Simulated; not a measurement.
# Is this Al₅Co₂Ru₃ structure stable?

The structure comes from a generated guess, relaxed at this level; another structure or a mixture of phases may lie lower.

Computed with DFT PBE, scalar-relativistic, plane waves, PAW. Settings of the last relaxation (10-atom cell): 420 eV, 12×12×4 k points, Gaussian smearing of 0.10 eV, no spin polarisation.

```
CELL_PARAMETERS angstrom
2.95224 0.00000 0.00000
0.00000 2.95224 0.00000
0.00000 0.00000 14.73520
ATOMIC_POSITIONS crystal
Al 0.00000 0.00000 0.00000
Al 0.00000 0.00000 0.19173
Al 0.00000 0.00000 0.39673
Al 0.00000 0.00000 0.60327
Al 0.00000 0.00000 0.80827
Co 0.50000 0.50000 0.09377
Co 0.50000 0.50000 0.90623
Ru 0.50000 0.50000 0.29221
Ru 0.50000 0.50000 0.50000
Ru 0.50000 0.50000 0.70779
```

The zero of energy is the elements' standard structures at the same level; no fitted shifts are applied.

Question: These tests were run: energy against the elements; random kick, then relaxation without symmetry; phonons at Γ; elastic tensor. What do they show?

Answer:

```csv
test,result
energy against the elements,−0.61 eV/atom
"random kick, then relaxation without symmetry",returns
phonons at Γ,lowest optical mode 88 cm⁻¹
elastic tensor,least eigenvalue 123 GPa
```

It fails none of these tests. Whether a mixture of other phases lies lower isn't tested here. Phonons away from Γ weren't computed.

Trial moments died out on the coarse mesh, so the last step has no spin; another magnetic start might hold. The kick test ran on a coarse mesh. The run for the phonons used a 12×12×4 k mesh and Fermi–Dirac smearing of 0.15 eV. The run for the elastic tensor used a 12×12×4 k mesh and Fermi–Dirac smearing of 0.15 eV.

Wall-clock times, where recorded: PBE single point (10 atoms), 18 s; PBE cell relaxation (3 runs, 10 atoms), 49 s to 1.8 min each; PBE phonon run, 14 min; PBE elastic-constant run (10 atoms), 20 min. They ran on 4 threads of Intel Xeon at 2.5 GHz (Skylake/Cascade Lake). Launch command: `dft run input.yaml --threads 4 --pin off --max-ram 8192MiB --backend cpu --events-out ev --progress --plain --runs-dir out`. Each time covers all that its run computed. The hosts were shared, and the program was a development build.
